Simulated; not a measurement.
Put HfC in P-6m2 (No. 187): Hf on 1e; C on 1d. The guess for HfC was made by a generator: 6-connected net, two elements alternating.

Method: DFT PBE, scalar-relativistic, plane waves, PAW. Cutoff 420 eV, Γ-centred mesh, Gaussian smearing, no spin polarisation.

Energies over the elements count from the elements' standard structures at the same level, with no fitted energy shifts.

Question: Give the relaxed lattice parameters and positions.

Answer:

Space group P-6m2 (No. 187). a = 3.235 Å, b = 3.235 Å, c = 2.914 Å, α = 90.00°, β = 90.00°, γ = 120.00°
```tsv
atom	site	symmetry	x	y	z
Hf	1e	-6m2	0.6667	0.3333	0.0000
C	1d	-6m2	0.3333	0.6667	0.5000
```

It has the tungsten carbide type. Hf has 6 C at 2.37 Å and 2 Hf at 2.91 Å; C is surrounded by 6 Hf at 2.37 Å. Another local minimum with the same sites may exist.

Question: Where does its energy lie, and is it a metal?

Answer: The energy over the elements is −0.15 eV/atom and the gap on the 18×18×18 mesh of the 2-atom cell is 0 eV (the bands overlap slightly).

The last run used Gaussian smearing of 0.10 eV. Spin–orbit coupling, which can matter for Hf, is left out. The zero gap may come from the functional, which often closes small gaps, or the cell may be a true semimetal. The reference form of C is held partly by dispersion forces, which this level lacks. Symmetry constrained the relaxation, so the result can be a saddle point. Another cell of HfC relaxed alike, in P6_3/mmc, lies 0.57 eV/atom lower, so this cell isn't the stable form at this level.

Wall time of the runs, where recorded: PBE single point (2 atoms), 1.6 s; PBE cell relaxation (4 runs, 2 to 4 atoms), 14 s to 1.9 min each. They ran on one thread of Arm Neoverse V1. Launch command: `dft run input.yaml --threads 1 --pin off --max-ram 2560MiB --backend cpu --events-out ev --progress --plain --runs-dir out`. The times give a sense of scale, and aren't a controlled comparison. The hosts were shared, so the times are rough. The program was a development build.
